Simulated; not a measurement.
NiSTe, PdSTe, PtSTe: one prototype (Janus 1T monolayer), with Ni, Pd, Pt on the same site. Each was relaxed with r2SCAN in a plane-wave code, and the gaps are read on those cells (d direct, i indirect). The cells were built from prototypes, so some may not be known phases; no magnetic order is allowed.

Q: Order them by the r2SCAN gap, smallest first (an overlap counts as negative).
A. PtSTe
B. NiSTe
C. PdSTe

A: B (-0.29 eV), C (0.49 eV), A (1.07 eV).

Q: And by the lattice length a, shortest first.
A. PdSTe
B. NiSTe
C. PtSTe

A: B (3.527 Å), A (3.762 Å), C (3.773 Å).

Overlapping bands make a metal at that level, for which these meshes are coarse; small forces, stresses and energy differences are uncertain.

For some runs the program warns that the potential is rough where the density is thin, which bears on empty states near the vacuum.

Run times: 15 timed runs behind this (inputs of 3 atoms) took 4.5 to 68 s of wall time each (median 21 s), on 4 threads of various AMD EPYC and Intel Xeon processors. The hosts were shared, and the program was a development build.
